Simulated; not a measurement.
# LaS (rocksalt): response to moved atoms and strain

Aim: move atoms of LaS (rocksalt) or strain its cell, and read the forces, the stress and the rise in energy.

Method: DFT HSE06, scalar-relativistic, plane waves, PAW.

## 1. The starting structure

The structure is cubic, space group Fm-3m (No. 225). Conventional cell: a = 5.855 Å, b = 5.855 Å, c = 5.855 Å, α = 90.00°, β = 90.00°, γ = 90.00°. La (site symmetry m-3m) has 6 S at 2.93 Å as nearest neighbours. S (site symmetry m-3m) is surrounded by 6 La at 2.93 Å.

Structure file:

```
La S
1.0
     0.00000    2.92750    2.92750
     2.92750    0.00000    2.92750
     2.92750    2.92750    0.00000
La S
1 1
Direct
  0.50000 0.50000 0.50000
  0.00000 0.00000 0.00000
```

An earlier run at HSE06 left this cell at 25.089 Å³/atom and 0.00 GPa (6×6×6 mesh).

The changes: atom 1 (La) moved 0.2 Å along z; strain e1 = +0.03, atoms carried along.

## 2. Atom 1 (La) moved 0.2 Å along z

File input.yaml:

```yaml
crystal:
  lattice:
    - [0.0, 2.9274969268, 2.9274969268]
    - [2.9274969268, 0.0, 2.9274969268]
    - [2.9274969268, 2.9274969268, 0.0]
  atoms:
    - { symbol: La, position: [0.5341588745, 0.5341588745, 0.4658411255] }
    - { symbol: S, position: [0.0, 0.0, 0.0] }
basis:
  ecutwfc: 420
  ecutrho_ratio: 4
kpoints:
  mp_grid: { grid: [6, 6, 6] }
hamiltonian:
  xc: hse06
scf:
  occupations: { method: gaussian, width: 0.05 }
output:
  forces: true
  stress: true
  eigenvalues: true
  write_density: true
  write_potential: true
  elf: true
  volumetric_format: npy
```

Started as:

```bash
> dft run input.yaml --threads 4 --pin off --max-ram 8192MiB --backend cpu --events-out ev --progress --plain --runs-dir out
```

The runs that follow: Strain e1 = +0.03, atoms carried along.

Q: Predict the outcome of this session. Wanted: for each run, change; change of free energy; largest force; largest change of stress.

As calculated:

| change | change of free energy (meV/atom) | largest force (eV/Å) | largest change of stress (GPa) |
| --- | --- | --- | --- |
| atom 1 (La) moved 0.2 Å along z | 67.59 | 1.404 | 3.70 |
| strain e1 = +0.03, atoms carried along | 12.38 | 0.000 | 5.05 |

Moving atom 1 by 0.20 Å meets a restoring force of 1.404 eV/Å along the move, a force constant of about 7.0 eV/Å². The strain e1 = +0.03 changes that stress component by -5.05 GPa (compression positive), a ratio of 168 GPa; that is a secant over a finite strain with the atoms carried along, not the elastic constant. No change lowers the energy by more than 0.5 meV/atom; other distortions weren't tried. Spin polarisation wasn't allowed in this run. The program warned that the SCF threshold is loose for the stress of this hybrid run. For a metal under a hybrid functional this mesh is coarse.

Run times: 3 timed runs behind this (HSE06 single point; inputs of 2 atoms) needed 27 s to 3.1 min of wall time each, on 4 threads of Intel Xeon Platinum 8259CL (Skylake/Cascade Lake). The hosts were shared, and the program was a development build.
